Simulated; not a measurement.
An input:

```yaml
crystal:
  lattice:
    - [0.0, 2.8588633557, 2.8588633557]
    - [2.8588633557, 0.0, 2.8588633557]
    - [2.8588633557, 2.8588633557, 0.0]
  atoms:
    - { symbol: As, position: [0.125, 0.125, 0.125] }
    - { symbol: As, position: [0.875, 0.875, 0.875] }
hamiltonian:
  xc: lda
  pseudopotentials:
    kind: paw
    paw:
      As: "pseudopotentials/As.paw"
basis:
  ecutwfc: 420
  fft_grid_basis: typed
kpoints:
  mp_grid: { grid: [10, 10, 10], shift: [0, 0, 0] }
magnetization:
  spin_polarized: false
scf:
  occupations: { method: fermi_dirac, width: 0.1 }
  lower_state_search: "off"
output:
  stress: true
  write_density: true
  write_potential: true
  elf: true
  volumetric_format: npy
```

Terminal output

```
Warning: the record states the generating functional pbe (its physics header spells it `PBE`), which answers neither for hamiltonian.xc's functional nor for the lda family's — results may be inconsistent (PPs are generated against a specific XC)
Engine: dft, x86_64-unknown-linux-gnu
Pseudopotentials: kind: paw
Pseudopotential: As, paw, valence charge 15, recommended cutoff 420 eV (normal) 
Functional definition: SPW92
  exchange = slater_x
  correlation = pw_c
Crystal: 2 atoms, lattice volume = 46.732 Å³
Basis set: ecut = 420 eV, 941 PW (Γ)
Bands: 19, of which v1, the nominal top of the filled ones, is band 15 counted from 1 (14 counted from 0)
Symmetry: 48 space group operations
Space group: Fd-3m (ITA 227), of the structure as read, at distance tolerance 3.6e-5 Å
k-points: 47 of 1000
Non-local potential: As, projectors of the file, l = 0: 2, l = 1: 2, l = 2: 3, l = 3: 1
PAW form: soft (Blöchl's): semilocal exchange-correlation on the pseudo side does not see the compensation charge
PAW frozen core: As, regenerated for the run's functional, and the local potential with it (the file was generated under x = pbe(κ = 0.804, μ = 0.2195149727645171), c = pbe(β = 0.06672455060314922))
PAW one-centre angular grid: As, 590 points (default); XC on 64 Gauss nodes
Initial density: superposition of atomic densities (neutral atoms: chi_scale 0, normalization atom), corrected by the library's trained network
Initial wavefunctions: pseudopotential atomic-orbital guess
Functional: x = slater, c = lda
SCF iter   1: F=—  HF=-9546.404392 eV  |F-HF|=—  |Δ(HF+E_count)|=         —  Δρ=4.56e-3  dr2=4.77e-3  ethr=1.77e-3  ⟨swp⟩=5.3  Hψ=4186  notcnv=0
SCF iter   2: F=—  HF=-9546.401925 eV  |F-HF|=—  |Δ(HF+E_count)|=   2.47e-3  Δρ=3.10e-4  dr2=1.56e-5  ethr=1.59e-5  ⟨swp⟩=2.0  Hψ=1749  notcnv=0
SCF iter   3: F=—  HF=-9546.401918 eV  |F-HF|=—  |Δ(HF+E_count)|=   7.12e-6  Δρ=1.55e-4  dr2=7.00e-6  ethr=5.19e-8  ⟨swp⟩=3.0  Hψ=2058  notcnv=0
SCF iter   4: F=—  HF=-9546.401894 eV  |F-HF|=—  |Δ(HF+E_count)|=   2.34e-5  Δρ=3.19e-5  dr2=2.29e-7  ethr=2.33e-8  ⟨swp⟩=2.0  Hψ=1606  notcnv=0
iter 5 did not close the SCF: its close was put off for the readings that it lacked (scf_convergence_deferred on its scf_iter line)
SCF iter   5: F=-9546.401894 eV  HF=-9546.401894 eV  |F-HF|=5.62e-9  |Δ(HF+E_count)|=   1.27e-7  Δρ=7.10e-6  dr2=1.90e-8  ethr=7.62e-10  ⟨swp⟩=1.6  Hψ=931  notcnv=0
SCF iter   6: F=-9546.401894 eV  HF=-9546.401894 eV  |F-HF|=2.29e-10  |Δ(HF+E_count)|=  2.42e-10  Δρ=8.48e-7  dr2=5.08e-10  ethr=6.33e-11  ⟨swp⟩=5.2  Hψ=4823  notcnv=0
SCF 1 converged in 6 iterations: F = -9546.401894 eV  dr2 = 5.08e-10
SCF converged after 6 iterations
Free energy (F): -9546.401894 eV
Harris-Foulkes:  -9546.401894 eV  (|F-HF|=2.29e-10)
Internal energy: -9546.359350 eV  (E = F + TS)
E sigma→0 (E₀):  -9546.380622 eV
Entropy (-TS):   -0.042545 eV (-21.272 meV/atom)
Fermi energy:    9.240601 eV
--- Per-component energies (eV) ---
  E_band       = -514.290044
  E_kinetic    = 208.915072
  E_local      = -3733.919869  (includes V_loc(G=0)·N_el)
  E_nonlocal   = -1331.242155
  E_hartree    = 2022.576760
  E_xc         = -159.316600
  E_vxc        = -160.733249  (∫ρ·V_xc dr)
  E_paw        = -3505.121818  (= ΣΔE_a)
  E_vpaw       = 457.537838  (= ΣTr[D̂ρ^β])
  E_aug_tail   = 0.000017  (compensation charges beyond the density's cutoff)
  E_ewald      = -3052.401217
  E_core_change = 4.150460  (= ΣΔE_core)
  E_smearing   = -0.042545  (= −TS)
  E_closure    = 0.000000  (closes the sum)
  Σ components = -9546.401894   (vs F -9546.401894, Δ=0.00e0)
--- Stress (GPa, compression-positive) ---
        8.495927      -0.000000      -0.000000
       -0.000000       8.495927       0.000000
       -0.000000      -0.000000       8.495927
  P = ⅓ Tr σ = 8.4959 GPa (84.959 kbar)
--- Band table (eV; the first three rows and the last of 47) ---
  k-point 0: bands = ["-27.1147", "-27.1147", "-27.1147", "-27.0904", "-27.0904", "-27.0002", "-27.0002", "-26.9964", "-26.9964", "-26.9964", "-5.8958", "4.3293", "6.8029", "6.8029", "6.8029", "9.7904", "9.7904", "9.7904", "14.1842"]
  k-point 1: bands = ["-27.1166", "-27.1166", "-27.1137", "-27.0877", "-27.0877", "-27.0050", "-27.0050", "-26.9974", "-26.9921", "-26.9921", "-5.7885", "3.5689", "6.6351", "6.6351", "7.0639", "10.0315", "10.0315", "10.0915", "14.7175"]
  k-point 2: bands = ["-27.1203", "-27.1203", "-27.1111", "-27.0821", "-27.0821", "-27.0110", "-27.0110", "-27.0001", "-26.9875", "-26.9875", "-5.4757", "2.1630", "6.2854", "6.2854", "7.0662", "10.5325", "10.5325", "11.1635", "15.7573"]
  k-point 46: bands = ["-27.1352", "-27.1352", "-27.0685", "-27.0685", "-27.0461", "-27.0461", "-27.0330", "-27.0330", "-26.9717", "-26.9717", "-2.4768", "-2.4768", "3.8038", "3.8038", "10.3166", "10.3166", "12.8250", "12.8250", "17.4452"]
```

Timing: the run behind this (2 atoms in its input) took 0.74 s on 2 threads (processor not recorded). The program was a development build.
